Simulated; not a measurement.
**Could Mg2ZnN2 exist in this structure?**

Plane-wave DFT with scalar-relativistic PAW potentials. The crystal relaxes under PBEsol to P-3m1 with a = 3.459 Å, c = 5.422 Å, 11.23 Å³/atom. No spin polarisation. The structure is a made-up candidate, not known to be the stable one.

```
CELL_PARAMETERS angstrom
3.45854 0.00000 0.00000
-1.72927 2.99519 0.00000
0.00000 0.00000 5.42220
ATOMIC_POSITIONS crystal
Mg 0.33333 0.66667 0.82965
Mg 0.66667 0.33333 0.17035
Zn 0.00000 0.00000 0.50000
N 0.33333 0.66667 0.25627
N 0.66667 0.33333 0.74373
```

Test it against the elements, against displacements at the zone centre and against strain.

- Energy over the elements: -0.324 eV/atom (PBEsol, standard states in the same functional, gases uncorrected)
- Optical modes at Γ: all 12 real, 88 to 531 cm⁻¹ (PBEsol, without the LO-TO term)
- Least eigenvalue of the elastic tensor: -90 GPa (PBEsol)

It fails: a homogeneous strain lowers the energy. As a saddle point it would distort to lower symmetry at 0 K, though thermal motion sometimes holds such a structure on average at high temperature.

Run times: 6 timed runs behind this took 0.83 s to 9.3 min of wall time each (median 9.6 s), on 1 to 4 threads (processor not recorded). Among them: PBEsol cell relaxation (5 atoms), 18 s on one thread; PBEsol phonon run, 9.3 min on one thread. The times give a sense of scale, and aren't a controlled comparison. The program was a development build.
